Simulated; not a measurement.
# Band table of Re (triangular monolayer)

```yaml
crystal:
  lattice:
    - [2.73171, 0.00000, 0.00000]
    - [-1.36585, 2.36573, 0.00000]
    - [0.00000, 0.00000, 16.00000]
  atoms:
    - { symbol: Re, position: [0.00000, 0.00000, 0.50000] }
```

The layer was relaxed from a prototype, whose stability wasn't tested.

All numbers are PBE results (scalar-relativistic) from the program, with a Γ-centred 15×15×1 k mesh, Fermi–Dirac smearing of 0.03 eV, no spin polarisation. Methods: LAPW: all electrons, basis error target 1 meV/atom.

This run: both vectors of the relaxed plane scaled by 1.06.

Spin–orbit coupling is left out, which matters for the heavy atoms.

Path points, in fractions of the reciprocal vectors: Γ (0.000, 0.000, 0.000), M (0.500, 0.000, 0.000), K (0.333, 0.333, 0.000). Levels in eV from the Fermi level; bands 17 to 22, counted from the lowest band of the run. The gap is zero.

```
# k(1/Å) point b17 b18 b19 b20 b21 b22
0.000 Γ -6.88 -1.85 -0.90 -0.90 0.78 2.25
0.332 - -6.17 -1.61 -1.34 -0.32 -0.17 2.09
0.664 - -4.74 -1.70 -1.53 -0.83 1.28 1.71
0.996 - -4.63 -2.51 -0.17 0.69 1.35 3.38
1.328 M -4.85 -2.85 0.32 1.21 2.74 4.54
1.520 - -4.56 -2.76 0.36 0.87 1.87 5.44
1.711 - -3.75 -2.50 0.10 0.44 0.57 6.82
1.903 - -2.61 -2.06 -0.76 -0.60 0.54 7.75
2.095 K -1.55 -1.55 -1.50 -1.50 0.58 7.45
2.478 - -2.59 -2.20 -1.61 -0.12 0.25 6.03
2.861 - -3.75 -2.45 -1.74 -0.66 1.19 2.42
3.245 - -5.94 -1.52 -1.51 -0.38 -0.09 2.01
3.628 Γ -6.88 -1.85 -0.90 -0.90 0.78 2.25
```

Time and hardware: the run behind this took 70 s of wall time on 2 threads of Intel Xeon at 2.5 GHz (Skylake/Cascade Lake), with a peak memory of 0.5 GiB. The command was `dft run input.yaml --threads 2 --pin off --max-ram 4096MiB --backend cpu --events-out ev --progress --plain --runs-dir out`. The host was shared with other jobs. The program was a development build.
